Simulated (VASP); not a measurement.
# GaN in VASP: further runs

Runs on GaN. Level: PBE+D3(BJ). Tasks: single point.

Everything below comes from runs of VASP 6.6.1. Logs are shortened: lines on timing, memory, paths and dates and some standing lists are left out, and cuts for length are marked.

## (1) The slab as given

The cell holds a slab with vacuum, 2 atoms: a = 3.207 Å, b = 3.207 Å, c = 28.000 Å, α = 90.00°, β = 90.00°, γ = 120.00°.

The cell was built by a generator and needn't be a form met in nature.

## (2) Single point, PBE+D3(BJ) (the lower layer alone in the bilayer's cell)

Contents of INCAR:

```
PREC = Accurate
ENCUT = 520
EDIFF = 1E-7
ISMEAR = 0
SIGMA = 0.05
LREAL = False
LASPH = True
NELM = 80
ALGO = Normal
ISIF = 2
LWAVE = False
LCHARG = False
LDIPOL = True
IDIPOL = 3
DIPOL = 0.5 0.5 0.257
GGA = PE
IVDW = 12
NBANDS = 16
```

Contents of KPOINTS:

```
regular mesh
0
Gamma
  9 9 1
```

Contents of POSCAR:

```
GaN
1.0
    3.2066588448      0.0000000000      0.0000000000
   -1.6033294224      2.7770480208      0.0000000000
    0.0000000000      0.0000000000     17.5000000000
Ga N
1 1
Direct
    0.3333333333      0.6666666667      0.2571428571
    0.6666666667      0.3333333333      0.2571428571
```

Potentials or basis: VASP PAW PBE potentials, release 64 (Ga_d, N).

Launch:

```console
$ cat potpaw_PBE.64/Ga_d/POTCAR potpaw_PBE.64/N/POTCAR > POTCAR
$ mpirun -np 1 vasp_std > vasp.out
```

OUTCAR:

```text
PREC = Accurate
   ENCUT = 520
   EDIFF = 1E-7
   ISMEAR = 0
   LREAL = False
   LASPH = True
   NELM = 80
   ISIF = 2
   GGA = PE
   IVDW = 12
 IVDW          = 12

 ion  position               nearest neighbor table
   1  0.333  0.667  0.257-   2 1.85   2 1.85   2 1.85
   2  0.667  0.333  0.257-   1 1.85   1 1.85   1 1.85

  LATTYP: Found a hexagonal cell.
 ALAT       =     3.2066588448
 C/A-ratio  =     5.4573937693

  Lattice vectors:

 A1 = (   3.2066588448,   0.0000000000,   0.0000000000)
 A2 = (  -1.6033294224,   2.7770480208,   0.0000000000)
 A3 = (   0.0000000000,   0.0000000000,  17.5000000000)

Analysis of symmetry for initial positions (statically):
=====================================================================
 Subroutine PRICEL returns:
 Original cell was already a primitive cell.

 Routine SETGRP: Setting up the symmetry group for a
 hexagonal supercell.

 Subroutine GETGRP returns: Found 12 space group operations
 (whereof  6 operations were pure point group operations)
 out of a pool of 24 trial point group operations.

The static configuration has the point symmetry C_3v.
 The point group associated with its full space group is D_3h.

Analysis of symmetry for dynamics (positions and initial velocities):
=====================================================================
 Subroutine PRICEL returns:
 Original cell was already a primitive cell.

 Routine SETGRP: Setting up the symmetry group for a
 hexagonal supercell.

 Subroutine GETGRP returns: Found 12 space group operations
 (whereof  6 operations were pure point group operations)
 out of a pool of 24 trial point group operations.

The dynamic configuration has the point symmetry C_3v.
 The point group associated with its full space group is D_3h.

 Subroutine INISYM returns: Found 12 space group operations
 (whereof  6 operations are pure point group operations),
 and found     1 'primitive' translations

----------------------------------------------------------------------------------------

                                     Primitive cell

  volume of cell :     155.8383

  direct lattice vectors                    reciprocal lattice vectors
     3.206658845  0.000000000  0.000000000     0.311851073  0.180047301  0.000000000
    -1.603329422  2.777048021  0.000000000     0.000000000  0.360094601  0.000000000
     0.000000000  0.000000000 17.500000000     0.000000000  0.000000000  0.057142857

  length of vectors
     3.206658845  3.206658845 17.500000000     0.360094601  0.360094601  0.057142857

  position of ions in fractional coordinates (direct lattice)
     0.333333333  0.666666667  0.257142857
     0.666666667  0.333333333  0.257142857

  ion indices of the primitive-cell ions
   primitive index   ion index
                 1           1
                 2           2

----------------------------------------------------------------------------------------

 KPOINTS: regular mesh

Automatic generation of k-mesh.
 Grid dimensions read from file:
 generate k-points for:    9    9    1

 Generating k-lattice:

  Cartesian coordinates                     Fractional coordinates (reciprocal lattice)
     0.034650119  0.020005256  0.000000000     0.111111111  0.000000000  0.000000000
     0.000000000  0.040010511  0.000000000     0.000000000  0.111111111  0.000000000
     0.000000000  0.000000000  0.057142857     0.000000000  0.000000000  1.000000000

  Length of vectors
     0.040010511  0.040010511  0.057142857

  Shift w.r.t. Gamma in fractional coordinates (k-lattice)
     0.000000000  0.000000000  0.000000000

 Subroutine IBZKPT returns following result:
 ===========================================

 Found     12 irreducible k-points:

 Following reciprocal coordinates:
            Coordinates               Weight
  0.000000  0.000000  0.000000      1.000000
  0.111111 -0.000000  0.000000      6.000000
  0.222222 -0.000000  0.000000      6.000000
  0.333333  0.000000  0.000000      6.000000
  0.444444 -0.000000  0.000000      6.000000
  0.111111  0.111111  0.000000      6.000000
  0.222222  0.111111  0.000000     12.000000
  0.333333  0.111111  0.000000     12.000000
  0.444444  0.111111  0.000000      6.000000
  0.222222  0.222222  0.000000      6.000000
  0.333333  0.222222  0.000000     12.000000
  0.333333  0.333333  0.000000      2.000000
   k-points           NKPTS =     12   k-points in BZ     NKDIM =     12   number of bands    NBANDS=     16
   number of dos      NEDOS =    301   number of ions     NIONS =      2
   total plane-waves  NPLWV =  80640
   dimension x,y,z NGX =    24 NGY =   24 NGZ =  140
   dimension x,y,z NGXF=    48 NGYF=   48 NGZF=  280
   ions per type =               1   1
   NGX,Y,Z   is equivalent  to a cutoff of  12.44, 12.44, 13.30 a.u.
   NGXF,Y,Z  is equivalent  to a cutoff of  24.89, 24.89, 26.60 a.u.
 SYSTEM =  unknown system
   PREC   = accura    normal or accurate (medium, high low for compatibility)
   ISTART =      0    job   : 0-new  1-cont  2-samecut
   ICHARG =      2    charge: 1-file 2-atom 10-const
   ISPIN  =      1    spin polarized calculation?
   LNONCOLLINEAR =      F non collinear calculations
   LSORBIT =      F    spin-orbit coupling
   LASPH  =      T    aspherical Exc in radial PAW
   ENCUT  =  520.0 eV  38.22 Ry    6.18 a.u.   5.96  5.96 32.54*2*pi/ulx,y,z
   NELM   =     80;   NELMIN=  2; NELMDL= -5     # of ELM steps
   EDIFF  = 0.1E-06   stopping-criterion for ELM
   LREAL  =      F    real-space projection
   EDIFFG = 0.1E-05   stopping-criterion for IOM
   NSW    =      0    number of steps for IOM
   IBRION =     -1    ionic relax: 0-MD 1-quasi-New 2-CG
   NFREE  =      0    steps in history (QN), initial steepest desc. (CG)
   ISIF   =      2    stress and relaxation
   ISYM   =      2    0-nonsym 1-usesym 2-fastsym
   POTIM  = 0.5000    time-step for ionic-motion
   TEBEG  =    0.0;   TEEND  =   0.0 temperature during run
   PSTRESS=    0.0 pullay stress
   NELECT =      18.0000    total number of electrons
   NUPDOWN=      -1.0000    fix difference up-down
   EMIN   =  10.00;   EMAX   =-10.00  energy-range for DOS
   EFERMI =   0.00;   METHOD = LEGACY
   ISMEAR =     0;   SIGMA  =   0.05  broadening in eV -4-tet -1-fermi 0-gaus
   EFERMI_NEDOS =   21; number of points for ismear=-14 and -15
   IALGO  =     38    algorithm
   IMIX   =      4    mixing-type and parameters
     AMIX     =   0.40;   BMIX     =  1.00
     AMIX_MAG =   1.60;   BMIX_MAG =  1.00
  volume/ion in A,a.u.               =      77.92       525.82
  Fermi-wavevector in a.u.,A,eV,Ry     =   0.797274  1.506629  8.648487  0.635646
  Thomas-Fermi vector in A             =   1.903959
   LORBIT       =      0    0 simple, 1 ext, 2 COOP (PROOUT), +10 PAW based schemes
   GGA     = PE    functional components
   LHFCALC =     F    Hartree Fock is set to
   AEXX    =    0.0000 exact exchange contribution
   IVDW    =    12    specifies the selected vdW correction
   LEPSILON=     F    determine dielectric tensor
   LRPA    =     F    only Hartree local field effects (RPA)
 non-spin polarized calculation
 Gauss-broadening in eV      SIGMA  =   0.05
  energy-cutoff  :      520.00
  volume of cell :      155.84
 maximum number of plane-waves:      4254
 NGX is ok and might be reduce to    24
   NGX = 11   NGY = 11   NGZ = 65

 dipolmoment           0.000000      0.000000      0.000066 electrons x Angstroem

 number of electron      17.9999997 magnetization

 dipolmoment           0.000000      0.000000     -0.000002 electrons x Angstroem

 Free energy of the ion-electron system (eV)
  ---------------------------------------------------
  ext. energy  EPLUGINS =         0.00000000
  ---------------------------------------------------
  free energy    TOTEN  =       -11.45445762 eV

  energy without entropy =      -11.45445762  energy(sigma->0) =      -11.45445762

 E-fermi :  -3.5194     XC(G=0):  -2.4982

 val. band max:       -3.7929931397   @ k =   0.3333   0.3333   0.0000
 cond. band min:      -1.6069385522   @ k =   0.0000   0.0000   0.0000
 fundamental gap:      2.1860545875
 Fermi energy:        -3.5194336506

 k-point     1 :       0.0000    0.0000    0.0000
  band No.  band energies     occupation
      1     -19.0754      2.00000
      2     -17.1499      2.00000
      3     -17.1499      2.00000
      4     -16.9069      2.00000
      5     -16.9069      2.00000
      6     -16.2382      2.00000
[... 8 lines left out ...]
     15       4.2135      0.00000
     16       4.6235      0.00000

 k-point     2 :       0.1111   -0.0000    0.0000
  band No.  band energies     occupation
      1     -18.9832      2.00000
      2     -17.1558      2.00000
      3     -17.1154      2.00000
      4     -16.9218      2.00000
      5     -16.9090      2.00000
      6     -16.1709      2.00000
[... 8 lines left out ...]
     15       4.4815      0.00000
     16       4.6918      0.00000

 k-point     3 :       0.2222   -0.0000    0.0000
  band No.  band energies     occupation
      1     -18.7632      2.00000
      2     -17.1528      2.00000
      3     -17.0259      2.00000
      4     -16.9588      2.00000
      5     -16.9146      2.00000
      6     -15.9520      2.00000
[... 8 lines left out ...]
     15       4.9529      0.00000
     16       4.9857      0.00000

 k-point     4 :       0.3333    0.0000    0.0000
  band No.  band energies     occupation
      1     -18.5528      2.00000
      2     -17.1176      2.00000
      3     -16.9995      2.00000
      4     -16.9208      2.00000
      5     -16.9200      2.00000
      6     -15.5564      2.00000
[... 8 lines left out ...]
     15       5.2925      0.00000
     16       5.6264      0.00000
[... 96 lines left out ...]
 k-point    10 :       0.2222    0.2222    0.0000
  band No.  band energies     occupation
      1     -18.4610      2.00000
      2     -17.1409      2.00000
      3     -17.0038      2.00000
      4     -16.9367      2.00000
      5     -16.8791      2.00000
      6     -15.2766      2.00000
[... 8 lines left out ...]
     15       5.4621      0.00000
     16       6.0956      0.00000

 k-point    11 :       0.3333    0.2222    0.0000
  band No.  band energies     occupation
      1     -18.3769      2.00000
      2     -17.1233      2.00000
      3     -17.0149      2.00000
      4     -16.9483      2.00000
      5     -16.8477      2.00000
      6     -14.8700      2.00000
[... 8 lines left out ...]
     15       6.4836      0.00000
     16       6.7113      0.00000

 k-point    12 :       0.3333    0.3333    0.0000
  band No.  band energies     occupation
      1     -18.3431      2.00000
      2     -17.1287      2.00000
      3     -17.0113      2.00000
      4     -16.9597      2.00000
      5     -16.8457      2.00000
      6     -14.6946      2.00000
[... 8 lines left out ...]
     15       7.3584      0.00000
     16       7.7039      0.00000

------------------------ aborting loop because EDIFF is reached ----------------------------------------

 vacuum level on the upper side and lower side of the slab       (xc-potential included)        -0.129        -0.131

 Edisp (eV)   -0.17733

 E8    (eV) :    -0.0752

  FORCE on cell =-STRESS in cart. coord.  units (eV):
  Direction    XX          YY          ZZ          XY          YZ          ZX
  --------------------------------------------------------------------------------------
  -------------------------------------------------------------------------------------
  Total      -0.06136    -0.06136    -0.01316     0.00000     0.00000     0.00000
  in kB      -0.63085    -0.63085    -0.13531     0.00000     0.00000     0.00000
  external pressure =       -0.47 kB  Pullay stress =        0.00 kB

 VOLUME and BASIS-vectors are now :
 -----------------------------------------------------------------------------
  energy-cutoff  :      520.00
  volume of cell :      155.84
      direct lattice vectors                 reciprocal lattice vectors
     3.206658845  0.000000000  0.000000000     0.311851073  0.180047301  0.000000000
    -1.603329422  2.777048021  0.000000000     0.000000000  0.360094601  0.000000000
     0.000000000  0.000000000 17.500000000     0.000000000  0.000000000  0.057142857

 POSITION                                       TOTAL-FORCE (eV/Angst)
 -----------------------------------------------------------------------------------
     -0.00000      1.85137      4.50000         0.000000     -0.000000     -0.000000
      1.60333      0.92568      4.50000        -0.000000      0.000000      0.000000
 -----------------------------------------------------------------------------------
    total drift:                                0.000005     -0.000003     -0.000041

  FREE ENERGIE OF THE ION-ELECTRON SYSTEM (eV)
  ---------------------------------------------------
  free  energy   TOTEN  =       -11.6317886779 eV

  energy  without entropy=      -11.6317886779  energy(sigma->0) =      -11.63178868

 vacuum level on the upper side and lower side of the slab         1.432         1.432
```

Wall time 30 s (1 thread of Intel Xeon Platinum 8488C (Sapphire Rapids), shared host); peak memory 0.26 GiB.

Results:

```
Free energy                : -11.6318 eV
Band gap on the k mesh     : 2.19 eV, indirect (least direct gap 2.48 eV)
Dispersion energy per atom : -0.089 eV
```

Levels at points of the mesh, in eV from the valence-band top:
```csv
k point,band 5,band 6,band 7,band 8,band 9,band 10,band 11,band 12,band 13,band 14
"(0.00, 0.00, 0.00)",-13.11,-12.45,-2.59,-0.30,-0.30,2.19,4.79,5.10,5.91,6.44
```

## (3) Single point, PBE+D3(BJ)

Contents of INCAR:

```
SYSTEM = GaN
PREC = Accurate
ENCUT = 520
EDIFF = 1E-6
ISMEAR = 0
SIGMA = 0.1
LREAL = .False.
LASPH = .True.
NELM = 100
ALGO = Normal
ISIF = 2
LWAVE = .False.
LCHARG = .True.
LDIPOL = .True.
IDIPOL = 3
DIPOL = 0.5 0.5 0.500
GGA = PE
IVDW = 12
LELF = .True.
LVHAR = .True.
LVACPOTAV = .True.
NBANDS = 16
```

Contents of KPOINTS:

```
regular mesh
0
Gamma
  9 9 1
  0 0 0
```

Contents of POSCAR:

```
GaN
1.0
    3.2066588448      0.0000000000      0.0000000000
   -1.6033294224      2.7770480208      0.0000000000
    0.0000000000      0.0000000000     28.0000000000
Ga N
1 1
Direct
    0.3333333333      0.6666666667      0.4999999975
    0.6666666667      0.3333333333      0.5000000025
```

Potentials or basis: VASP PAW PBE potentials, release 64 (Ga_d, N).

Launch:

```console
$ cat potpaw_PBE.64/Ga_d/POTCAR potpaw_PBE.64/N/POTCAR > POTCAR
$ mpirun -np 1 vasp_std > vasp.out
```

Run time: 68 s. Hardware: 1 thread of Intel Xeon Platinum 8488C (Sapphire Rapids), shared host; peak memory 0.34 GiB.

The run converged. Its results:

| Quantity | Value |
| --- | --- |
| Free energy | -11.6313 eV |
| Band gap on the k mesh | 2.19 eV, indirect (least direct gap 2.48 eV) |
| Dispersion energy per atom | -0.089 eV |
| Ionisation potential of the upper face | 5.30 eV |

Levels at points of the mesh, in eV from the valence-band top:
```csv
k point,band 5,band 6,band 7,band 8,band 9,band 10,band 11,band 12,band 13,band 14
"(0.00, 0.00, 0.00)",-13.11,-12.45,-2.59,-0.30,-0.30,2.19,4.77,5.13,5.40,5.61
```

(Continued in part 2 of 2.)
